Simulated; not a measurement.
Computed with DFT PBE, scalar-relativistic, plane waves, PAW. All cells share a 420 eV cutoff and Γ-centred k meshes spaced at most about 0.3 Å⁻¹ (about 0.25 or finer for metals, 2π included). No spin polarisation.

Temperature and zero-point effects are left out.

Two relaxed structures of Ag₂PdS₂:

A. Space group P4/mbm (No. 127), tetragonal, a = 6.606 Å, c = 4.121 Å. Ag has 2 S at 2.60 Å, 1 Ag at 2.93 Å and 4 S at 3.00 Å; Pd has 4 S at 2.44 Å; around S lie 2 Pd at 2.44 Å and 2 Ag at 2.60 Å.

B. Space group I-4m2 (No. 119), tetragonal, a = 4.985 Å, c = 8.762 Å. Around Ag on its first site lie 4 S at 2.50 Å; Ag on its second site has 2 S at 2.39 Å; Pd has 4 S at 2.50 Å; S has 3 Ag at 2.39–2.50 Å and 2 Pd at 2.50 Å.

Question: Which form is favoured at zero pressure, and by what margin per atom?

Answer: They are level within the accuracy (2 meV/atom apart, with B the lower in these runs). A has space group P4/mbm (No. 127), 18.0 Å³/atom and no gap on its mesh; B has space group I-4m2 (No. 119), 21.8 Å³/atom and no gap. Counting S atoms around Ag and Pd (those within 1.25 times the shortest such distance or 1.15 times the sum of covalent radii; a plus sign parts nearer from farther groups; a slash parts the counts of unlike sites), A has Ag 2+4, Pd 4 and B has Ag 2/4, Pd 4. Both come from invented guesses. The lowest form computed isn't among them: it has space group Pnnm (No. 58), 19.4 Å³/atom and lies 125 meV/atom below the best shown.

The k mesh leaves some 4 meV/atom of noise in the energy of each metallic cell. Cells relaxed within their symmetry can be saddle points. Some types were kept out of the candidates beforehand, so the set may lack a known form.
